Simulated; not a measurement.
## Calculated with an electronic-structure code: TaBr4, settings compared

Run with:

```bash
dft run input.yaml --threads 1 --pin off --max-ram 2560MiB --backend cpu --events-out ev --progress --plain --runs-dir out
```

The input file (plane waves):

```yaml
crystal:
  lattice:
    - [-0.17106646, 7.24008756, 0.04958904]
    - [6.35213933, -3.77025399, -0.06693007]
    - [-0.6206901, 3.58927895, -6.68141936]
  atoms:
    - { symbol: Br, position: [0.176769, 0.192809, 0.839451] }
    - { symbol: Br, position: [0.844501, 0.796167, 0.156215] }
    - { symbol: Br, position: [0.299301, 0.784271, 0.189123] }
    - { symbol: Br, position: [0.704249, 0.219078, 0.814543] }
    - { symbol: Br, position: [0.272151, 0.713256, 0.685132] }
    - { symbol: Br, position: [0.250466, 0.266466, 0.29932] }
    - { symbol: Br, position: [0.742184, 0.274023, 0.299454] }
    - { symbol: Br, position: [0.767388, 0.762615, 0.690611] }
    - { symbol: Ta, position: [0.238344, 0.973895, 0.020222] }
    - { symbol: Ta, position: [0.702672, 0.974706, 0.015035] }
kpoints:
  mp_grid: { grid: [3, 3, 3], shift: [0.0, 0.5, 0.0] }
magnetization:
  spin_polarized: false
scf:
  occupations: { method: gaussian, width: 0.1219 }
hamiltonian:
  pseudopotentials: { kind: paw }
  xc: r2scan
basis:
  ecutwfc: 500
output:
  forces: true
  stress: true
  eigenvalues: true
  write_density: true
  write_potential: true
  elf: true
  volumetric_format: npy
```

Origin of the cell: a known structure type with other elements, at an estimated volume, so it need not be a known compound.

Output of this run (shortened):

```
Pseudopotentials: kind: paw
Pseudopotential: Br, paw, valence charge 7, recommended cutoff 500 eV (meta_gga), Br.paw
Pseudopotential: Ta, paw, valence charge 13, recommended cutoff 500 eV (meta_gga), Ta.paw
Functional definition: r2SCAN
  exchange = r2scan_x(k0 = k0, k1 = k1, a1 = a1)
  correlation = r2scan_c
Crystal: 10 atoms, lattice volume = 304.244 Å³
Basis set: ecut = 500 eV, 7741 PW (Γ), exchange–correlation on 216×216×240 points (64 copies of the dense FFT grid, shifted against one another)
Bands: 51, of which v1, the nominal top of the filled ones, is band 41 counted from 1 (40 counted from 0)
Symmetry: 1 space group operations
Space group: P1 (ITA 1), of the structure as read, at distance tolerance 6.7e-5 Å
[… 7 lines left out …]
Initial density: superposition of atomic densities (neutral atoms: chi_scale 0, normalization atom), corrected by the library's trained network
Functional: x = r2scan, c = r2scan; τ floored in thin density (d = 2e-4 eV/Å³)
SCF iter   1: F=—  HF=-42239.813689 eV  Δρ=7.29e-3  dr2=4.44e-1  dr2_τ=9.56e-2
SCF iter   2: F=—  HF=-42239.842139 eV  Δρ=3.21e-3  dr2=2.51e-2  dr2_τ=1.41e-2  defer=22
SCF iter   3: F=—  HF=-42239.848787 eV  Δρ=1.84e-3  dr2=9.97e-3  dr2_τ=3.81e-4  defer=22
SCF iter   4: F=—  HF=-42239.851152 eV  Δρ=7.19e-4  dr2=4.34e-3  dr2_τ=3.48e-4  defer=22
SCF iter   5: F=—  HF=-42239.850795 eV  Δρ=2.92e-4  dr2=5.49e-4  dr2_τ=4.98e-5  defer=22
SCF iter   6: F=—  HF=-42239.850800 eV  Δρ=7.91e-5  dr2=2.99e-5  dr2_τ=1.02e-6  defer=22
SCF iter   7: F=—  HF=-42239.850765 eV  Δρ=1.94e-5  dr2=2.02e-6  dr2_τ=1.33e-7  defer=22
SCF iter   8: F=-42239.850766 eV  HF=-42239.850766 eV  Δρ=4.03e-6  dr2=6.68e-8  dr2_τ=4.11e-9
SCF 1 converged in 8 iterations: F = -42239.850766 eV  dr2 = 6.68e-8
SCF converged after 8 iterations
Free energy (F): -42239.850766 eV
Harris-Foulkes:  -42239.850766 eV  (|F-HF|=3.30e-8)
Internal energy: -42239.850765 eV  (E = F + TS)
E sigma→0 (E₀):  -42239.850765 eV
Entropy (-TS):   -0.000001 eV (-0.000 meV/atom)
Fermi energy:    4.943598 eV
--- Per-component energies (eV) ---
  E_band       = -779.827362
  E_kinetic    = 1803.233754
  E_local      = -5159.496917  (includes V_loc(G=0)·N_el)
  E_nonlocal   = 589.451075
  E_hartree    = 1799.982510
  E_xc         = -2411.637069
  E_vxc        = -1354.558402  (∫ρ·V_xc dr)
  E_paw        = -35007.869287  (= ΣΔE_a)
  E_vpaw       = -326.098183  (= ΣTr[D̂ρ^β])
  E_aug_tail   = 0.000156  (compensation charges beyond the density's cutoff)
  E_vtau       = 67.677801  (kinetic-family band-sum trace: ∫τ·v_τ [+ j·A + Jᵃ·Aᵃ] dr)
  E_ewald      = -3850.736877
  E_core_change = -2.778110  (= ΣΔE_core)
  E_smearing   = -0.000001  (= −TS)
  Σ components = -42239.850766   (vs F -42239.850766, Δ=0.00e0)
--- Forces (eV/Å), atoms counted from 1 ---
  atom   1  Br    -0.108478     0.408241    -0.465995
[… 4 lines left out …]
  atom   6  Br    -0.434353     0.082450     0.573844
  atom   7  Br    -0.814350     0.103351     0.753290
  atom   8  Br    -0.484155     0.132406    -0.641153
  atom   9  Ta     4.397585     4.421522     4.222868
  atom  10  Ta     3.866255     0.475249     2.563775
  max |Σ_I F_I| component: 3.62e-5 eV/Å
--- Stress (GPa, compression-positive) ---
        2.655702       4.114474       4.616630
        4.114473       5.053561       2.680829
        4.616632       2.680828      -1.758233
  P = ⅓ Tr σ = 1.9837 GPa (19.837 kbar)
```

The same input was run again with these changes:

1. `hamiltonian.xc` r2scan → revpbe
2. `total_charge` default → -1; `basis.ecutrho_ratio` default → 6
3. `scf.occupations.method` gaussian → cold; `scf.occupations.width` 0.1219 → 0.1; `hamiltonian.pseudopotentials` { kind: paw } → { kind: nc }; `scf.mixing.algorithm` default → anderson; `scf.mixing.beta` default → 0.2; `scf.mixing.ndim` default → 16
4. `hamiltonian.hubbard` default → { sites: [{ species: Ta, l: d, u_eff: 8.0 }], double_counting: fll }

```csv
run,end,SCF iterations,P (GPa),max force component (eV/Å),moment (μB),ΔE(σ→0) (meV/atom)
base,converged,8,1.98,4.422,–,0
1,converged,9,4.54,4.370,–,–
2,converged,12,–,4.894,–,–
3,converged,16,2.20,4.405,–,–
4,cut by time,33,–,–,–,–
```

Energies are compared only where functional, datasets, charge and starting cell are the same.

Caveats of the base run: no spin-orbit coupling, though heavy elements are present.

Run 1: forces of this functional can be a tenth off on datasets made under PBE.
Run 2: charged cell with a uniform background, whose pressure depends on convention; no moments, though an odd count or open d shells may carry them; the k mesh is coarse if the cell is a metal.
Run 3: the cutoff lies below the datasets' advice.

Time of the base run: 95 s on 1 thread of Arm Neoverse V1 (shared host), peak memory 1.2 GiB, from the program's own first density.
